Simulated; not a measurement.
The cell is Cd2SO as one 4-atom ordering (P-4m2) on the zincblende lattice; cell and atoms were relaxed with r2SCAN. It is tetragonal, P-4m2 (No. 115); conventional cell a = 3.919 Å, c = 5.288 Å, 20.30 Å³ an atom. O is surrounded by 4 Cd at 2.23 Å; Cd is surrounded by 2 O at 2.23 Å and 2 S at 2.51 Å; S is surrounded by 4 Cd at 2.51 Å.

```
O Cd S
1.0
     3.91897    0.00000    0.00000
     0.00000    3.91897    0.00000
     0.00000    0.00000    5.28804
O Cd S
1 2 1
Direct
  0.00000 0.00000 0.00000
  0.00000 0.50000 0.79685
  0.50000 0.00000 0.20315
  0.50000 0.50000 0.50000
```

The questions ask for values computed with an electronic-structure code on this geometry. Spin-unpolarised throughout. Whether this structure exists isn't addressed.

(1) Is there a gap with r2SCAN, and of what kind?

(2) How does the gap change from r2SCAN to PBE (6×6×6)?

(3) What does HSE06 give for the gap (4×4×4 mesh)?

Results:

(1) r2SCAN gives a direct gap of 0.37 eV at Γ.

(2) With PBE the gap closes, the bands meeting at Γ.

(3) With HSE06 the gap is 1.02 eV and direct, at Γ. The gap differs by +0.65 eV from r2SCAN's.

Spin-orbit coupling is left out.

The meshes of the hybrids are coarse, so their gaps aren't converged to the digits shown.

Gaps under 0.1 eV (PBE+SOC) can't be told from a closed one: the bands may be in normal order or already inverted, which a gap's size doesn't show.

Wall times with 4 atoms in the input: PBE band structure, 11 s; r2SCAN single point, 14 s; PBE relaxation, 38 s; r2SCAN relaxation, 43 s; HSE06 single point, 80 s. They ran on 2 threads (processor not recorded). The times give a sense of scale, and aren't a controlled comparison. The program was a development build.
